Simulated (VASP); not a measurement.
Runs of VASP 6.6.1 on PtS. Symmetry: Fm-3m, No. 225, cubic system. The conventional cell has a = 5.049 Å, b = 5.049 Å, c = 5.049 Å, α = 90.00°, β = 90.00°, γ = 90.00°. Around Pt (site symmetry m-3m) lie 6 S at 2.52 Å. Around S (site symmetry m-3m) lie 6 Pt at 2.52 Å. The cell comes from a database or a generator and needn't be the stable form of this composition.

```csv
task,cell,cutoff (eV),gap on the mesh (eV),pressure (GPa)
relaxation of cell and atoms,relaxed from: cell and atoms relaxed from a first guess,600,none,0.0
single point,as given,520,none,-0.2
single point,volume scaled by 0.95,520,none,8.5
single point,cell and atoms relaxed from a first guess,520,none,-0.2
single point,volume scaled by 1.025,520,none,(a)
```

Alike in all rows: level PBE; potentials or basis VASP PAW PBE potentials, release 64 (Pt, S); no spin polarisation; k mesh 13 × 13 × 13; smearing fermi-dirac 0.05 eV.

**Question.** Fill in the values left out.

**Answer.** (a) -3.7.

A k mesh can miss the band edges, and the runs leave out spin-orbit coupling on Pt.

A gap of «none» marks a metal or a gap under the smearing width.

Wall-clock times with 2 atoms in the input: PBE single point (4 runs), 25 to 33 s each; PBE cell relaxation, 80 s. They ran on one MPI rank of Intel Xeon Platinum 8488C (Sapphire Rapids). Launch command: `mpirun -np 1 vasp_std > vasp.out`. Each time covers all that its run computed. The hosts were shared with other jobs.
